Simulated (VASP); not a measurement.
Wanted: the native input for a VASP 6.6.1 run.

```
Task                   : band structure
Functional             : PW91
Potentials or basis    : VASP PAW PBE potentials, release 64 (Sn_d, S)
Cutoff                 : 520 eV
k mesh                 : 8 × 8 × 7
Occupations            : fermi-dirac, width 0.05 eV
Spin                   : no spin polarisation
Further INCAR settings : ALGO = Normal; EDIFF = 1e-06
```

The structure of SnS lies in POSCAR:

```
SnS
1.0
    2.2852300000     -2.7595200000      0.0000000000
    2.2852300000      2.7595200000      0.0000000000
    0.0000000000      0.0000000000      3.6137600000
Sn S
1 1
Direct
    0.0000000000      0.0000000000      0.0000000000
    0.5000000000      0.5000000000      0.5000000000
```

The cell was built by a generator and needn't be a form met in nature.

These files were run (other wordings do the same):

INCAR

```
SYSTEM = SnS
ALGO = Normal ; EDIFF = 1E-6
ENCUT = 520 ; GGA = 91
ISIF = 2 ; ISMEAR = -1
LASPH = .True. ; LCHARG = .False.
LREAL = .False. ; LWAVE = .False.
NELM = 60 ; PREC = Accurate
SIGMA = 0.05
```

KPOINTS

```
k-points
0
Gamma
  8 8 7
  0 0 0
```

KPOINTS_OPT

```
path GXSRAZGYX1A1TY,ZT
20
line-mode
reciprocal
 0.0000000000  0.0000000000  0.0000000000  G
 0.4214481290  0.4214481290  0.0000000000  X

 0.4214481290  0.4214481290  0.0000000000  X
 0.0000000000  0.5000000000  0.0000000000  S

 0.0000000000  0.5000000000  0.0000000000  S
 0.0000000000  0.5000000000  0.5000000000  R

 0.0000000000  0.5000000000  0.5000000000  R
 0.4214481290  0.4214481290  0.5000000000  A

 0.4214481290  0.4214481290  0.5000000000  A
 0.0000000000  0.0000000000  0.5000000000  Z

 0.0000000000  0.0000000000  0.5000000000  Z
 0.0000000000  0.0000000000  0.0000000000  G

 0.0000000000  0.0000000000  0.0000000000  G
-0.5000000000  0.5000000000  0.0000000000  Y

-0.5000000000  0.5000000000  0.0000000000  Y
-0.4214481290  0.5785518710  0.0000000000  X1

-0.4214481290  0.5785518710  0.0000000000  X1
-0.4214481290  0.5785518710  0.5000000000  A1

-0.4214481290  0.5785518710  0.5000000000  A1
-0.5000000000  0.5000000000  0.5000000000  T

-0.5000000000  0.5000000000  0.5000000000  T
-0.5000000000  0.5000000000  0.0000000000  Y

 0.0000000000  0.0000000000  0.5000000000  Z
-0.5000000000  0.5000000000  0.5000000000  T
```

Potentials or basis: VASP PAW PBE potentials, release 64 (Sn_d, S).

Launch:

```console
$ cat potpaw_PBE.64/Sn_d/POTCAR potpaw_PBE.64/S/POTCAR > POTCAR
$ mpirun -np 1 vasp_std > vasp.out
```

It gave:

The pressure is 0.4 GPa. The band gap along the path is none (metal or under the smearing width).

Caveat: the PAW data sets were made with another functional, which shifts forces and pressure a little; spin-orbit coupling is left out, which moves the levels of the heavy elements.

Wall time 48 s on 1 thread of Intel(R) Xeon(R) 6975P-C (Granite Rapids) (shared host), peak memory 0.22 GiB.
